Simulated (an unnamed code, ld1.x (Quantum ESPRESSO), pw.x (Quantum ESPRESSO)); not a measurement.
# Equation-of-state test of one ultrasoft potential (carbon)

ld1.x (Quantum ESPRESSO) 7.5 input, shortened:

```
&input
   title='C', zed=6., rel=1, dft='PBE', iswitch=3,
   config='[He] 2s2 2p2 3d-2'
 /
 &inputp
   pseudotype=3, tm=.true., lloc=-1, rcloc=1.35,
   nlcc=.false.,
   which_augfun='PSQ', rmatch_augfun=1.10
 /
6
2S  1  0   2.00   0.00  1.05  1.35  0.0
2S  1  0   0.00  -0.35  1.05  1.35  0.0
2P  2  1   2.00   0.00  1.35  1.75  0.0
2P  2  1   0.00   1.05  1.35  1.75  0.0
3D  3  2  -2.00   0.40  1.35  1.75  0.0
3D  3  2  -2.00   2.20  1.35  1.75  0.0
 &test
   configts(1)='2s2 2p2'
 /
```

Atomic tests: cutoffs needed: 21 Ry and 25 Ry (the cutoffs (Ry, on a coarse ladder) from which the occupation-weighted sum of valence levels, in a spherical-Bessel basis at the reference potential, stays within 10 and 1 mRy of its value at 400 Ry); ghost test: no extra level below or beside the all-electron valence levels (s, p, d, f tested) (spherical-Bessel basis up to 400 Ry, 20 bohr box); largest excitation error: +255 meV (all-electron minus pseudo) for 2s1 2p0, out of 7 test configurations.

Crystal test: sc C in pw.x 7.5, no spin, 18³ k-points, Fermi–Dirac smearing 0.01 Ry, cutoffs 40/700 Ry. The reference is all-electron LAPW (unnamed code) with the same functional, mesh and smearing; V0 and B0 come from Birch–Murnaghan fits to the pressures at five volumes. Errors are pseudo minus all-electron; Δ is the rms difference of the E(V) curves that follow from these fits, minima aligned, over ±6 % about the mean V0. Mesh and smearing are coarse, so the numbers serve the comparison and aren't converged zero-temperature values; the lattice is a test structure that the element need not adopt.

```
V (Å³/atom)  P all-electron (GPa)  P pseudo (GPa)
      5.160                 31.71           29.44
      5.296                 20.87           18.85
      5.432                 11.16            9.36
      5.568                  2.49            0.88
      5.704                 -5.20           -6.65
```

All-electron: a0 = 1.777 Å (V0 = 5.61 Å³/atom), B0 = 325.5 GPa.

Pseudopotential: mean pressure error (GPa): -1.83; a0 (Å): 1.774; a0 error (%): -0.16; B0 error (%): -0.4; Δ (meV/atom): 1.9. The largest radius (1.75 bohr) exceeds half the bond length (1.66 bohr), so the spheres overlap, which is one possible source of error among others.

At the middle volume, how do free energy and pressure move when the wave cutoff is lowered (ecutrho held at 700 Ry)?

```
cutoff (Ry)  shift of F (meV/atom)  shift of P (GPa)
         18                 +117.5            -16.39
         24                  +14.7             -1.64
         32                   +5.0             +0.07
```

The run at the middle volume (220 k-points, 7 iterations) took about 3.9 s on one core of a shared host (Neoverse-V1, 32 threads, 247 GiB, load 19).
